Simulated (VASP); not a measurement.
# CdF₂: convergence, self-consistent run

CdF₂, P1 (no. 1), 36 atoms in the cell. PBE; PAW potentials Cd, F (PBE set). VASP 6.6.1.

Wanted: energy within 2 meV/atom; forces within 0.01 eV/Å.

What the run is for: forces in a large cell; Cell repeated: 2 × 2 × 3.

POSCAR:
```
CdF2
1.0
    0.0000000000      5.3880000000      5.3880000000
    5.3880000000      0.0000000000      5.3880000000
    8.0820000000      8.0820000000      0.0000000000
Cd F
12 24
Direct
    0.0051810000      0.0025080000     -0.0025850000
   -0.0026040000      0.0087910000      0.3311690000
   -0.0047690000      0.0081350000      0.6675090000
   -0.0013310000      0.5006280000      0.0018420000
    0.0027890000      0.5064300000      0.3293840000
    0.0006210000      0.4995900000      0.6713680000
    0.5009060000     -0.0048380000     -0.0016550000
    0.4977300000      0.0001420000      0.3345500000
    0.4906780000     -0.0015410000      0.6728050000
    0.4917680000      0.4983010000      0.0089980000
    0.5073710000      0.4970600000      0.3285520000
    0.4998150000      0.4999550000      0.6668640000
    0.3778020000      0.3751910000      0.2518640000
    0.3751010000      0.3838980000      0.5774360000
    0.3811910000      0.3761000000      0.9169190000
[... 8 lines left out ...]
    0.8648780000      0.8730410000      0.9228070000
    0.1327900000      0.1240250000      0.0848350000
    0.1317360000      0.1219830000      0.4153240000
    0.1296830000      0.1223090000      0.7514280000
    0.1240800000      0.6318950000      0.0815180000
    0.1283970000      0.6197920000      0.4164390000
    0.1293160000      0.6256750000      0.7503410000
    0.6261550000      0.1271110000      0.0808650000
    0.6323890000      0.1304480000      0.4128330000
    0.6257180000      0.1286490000      0.7504020000
    0.6227640000      0.6281600000      0.0778750000
    0.6275320000      0.6275490000      0.4142510000
    0.6237370000      0.6328300000      0.7459950000
```

The series start from Plane-wave cutoff (eV): 460; Projection operators (LREAL): Auto, ROPT -0.00025; Precision mode (PREC): Normal; Parallel layout: defaults; Program: vasp_std; Bands a block (NSIM): NSIM=4; Data layout and linear algebra: defaults. Each series keeps the choices made before it, and each single choice may use up half of a tolerance.

## Plane-wave cutoff (eV)

| Plane-wave cutoff (eV) | Energy less reference (meV/atom) | Forces, largest deviation (eV/Å) | SCF iterations | Time (s) |
|---|---|---|---|---|
| 360 | -29.6 | 0.023 | 18 | 19 |
| 400 | -9.4 | 0.012 | 17 | 31 |
| 460 | -0.7 | 0.012 | 17 | 20 |
| 520 | 1.9 | 0.007 | 17 | 38 |
| 640 (reference) | 0.0 | 0.000 | 17 | 42 |

Chosen: 640; the next looser run is off by more than half of the tolerance, so convergence isn't shown beyond this value.

## Projection operators (LREAL)

| Projection operators (LREAL) | Energy less reference (meV/atom) | Forces, largest deviation (eV/Å) | SCF iterations |
|---|---|---|---|
| Auto, ROPT -0.005 | -4.7 | 0.294 | 17 |
| Auto, ROPT -0.002 | -0.2 | 0.062 | 17 |
| Auto, ROPT -0.001 | 0.6 | 0.036 | 17 |
| Auto, ROPT -0.0005 | -0.2 | 0.010 | 17 |
| Auto, ROPT -0.00025 | -0.3 | 0.006 | 17 |
| Auto, ROPT -0.0001 | -0.2 | 0.002 | 17 |
| False (reference) | 0.0 | 0.000 | 17 |

Chosen: Auto, ROPT -0.0001, the loosest value from which every tighter one stays within half of the tolerance.

## Precision mode (PREC)

| Precision mode (PREC) | Energy less reference (meV/atom) | Forces, largest deviation (eV/Å) | SCF iterations | Time (s) |
|---|---|---|---|---|
| SingleN | -3.7 | 0.017 | 15 | 26 |
| Normal | 0.0 | 0.002 | 17 | 33 |
| Accurate (reference) | 0.0 | 0.000 | 17 | 67 |

Chosen: Normal.

## Parallel layout

| Parallel layout | Energy less reference (meV/atom) | Forces, largest deviation (eV/Å) | SCF iterations | Time (s) |
|---|---|---|---|---|
| defaults | 0.0 | 0.000 | 17 | 33 |
| NCORE=2 | 0.0 | 0.000 | 17 | 28 |
| NCORE=4 | 0.0 | 0.000 | 17 | 25 |
| NCORE=8 | 0.0 | 0.000 | 17 | 23 |
| NPAR=2 | 0.0 | 0.000 | 17 | 23 |

Chosen: NCORE=8; it saves 9.5 s of 33.

## Program

| Program | Energy less reference (meV/atom) | Forces, largest deviation (eV/Å) | SCF iterations | Time (s) |
|---|---|---|---|---|
| vasp_std | 0.0 | 0.000 | 17 | 23 |
| vasp_gam | 0.0 | 0.000 | 17 | 14 |

Chosen: vasp_gam, the fastest of those that stay within half of the tolerance.

## Bands a block (NSIM)

| Bands a block (NSIM) | Energy less reference (meV/atom) | Forces, largest deviation (eV/Å) | SCF iterations | Time (s) |
|---|---|---|---|---|
| NSIM=4 | 0.0 | 0.000 | 17 | 14 |
| NSIM=1 | 0.0 | 0.000 | 17 | 15 |
| NSIM=2 | 0.0 | 0.000 | 18 | 16 |
| NSIM=8 | 0.0 | 0.000 | 17 | 16 |
| NSIM=16 | 0.0 | 0.000 | 17 | 18 |

Chosen: NSIM=4; no other choice that stays within half of the tolerance saves 30 % of the time.

## Data layout and linear algebra

| Data layout and linear algebra | Energy less reference (meV/atom) | Forces, largest deviation (eV/Å) | SCF iterations | Time (s) |
|---|---|---|---|---|
| defaults | 0.0 | 0.000 | 17 | 14 |
| LPLANE=False | 0.0 | 0.000 | 17 | 18 |
| LSCALAPACK=False | 0.0 | 0.000 | 17 | 14 |
| LSCALU=True | 0.0 | 0.000 | 17 | 15 |

Chosen: defaults.

## All choices together

| Input | Energy less reference (meV/atom) | Forces, largest deviation (eV/Å) | Time (s) |
|---|---|---|---|
| the program's defaults (naive) | -9.1 | 0.072 | 13 |
| chosen settings | -0.3 | 0.002 | 14 |
| reference settings throughout | 0.0 | 0.000 | 44 |

The chosen settings stay within the tolerance of the reference run, but the reference itself isn't shown to be converged in: Plane-wave cutoff (eV).

## The input

INCAR:
```
  GGA = PE
  ISMEAR = 0
  SIGMA = 0.03
  LWAVE = False
  LCHARG = False
  ISIF = 2
  ISYM = 0
  PREC = Normal
  LASPH = True
  LREAL = Auto
  ALGO = Normal
  EDIFF = 1E-6
  NELM = 120
  GGA_COMPAT = False
  ENCUT = 640
  EFERMI = MIDGAP
  ROPT = -0.0001 -0.0001
  NCORE = 8
  NSIM = 4
```

KPOINTS:
```
k-points
0
Gamma
  1 1 1
```

Commands:
```
cat potpaw_PBE.64/Cd/POTCAR potpaw_PBE.64/F/POTCAR > POTCAR
mpirun -np 8 vasp_gam > vasp.out
```

Limits: Only the k mesh 1 × 1 × 1 was run, so its error is untested.

The chosen input took VASP 6.6.1 14 s on 8 cores (AMD EPYC 7R13 (Zen 3)), a shared host.

## An input that fails: Gamma-only program on a mesh of k points

VASP's message: You are using the Gamma-point-only version with more than one k-point or some other non-Gamma k-point.

k mesh: 1 × 1 × 1 becomes 2 × 2 × 2.

Changes against the starting input:
```
- NELM = 120
+ NELM = 79
- vasp_std
+ vasp_gam
(KPOINTS)
-k-points
+Automatic mesh
-  1 1 1
+  2 2 2
+  0 0 0
```
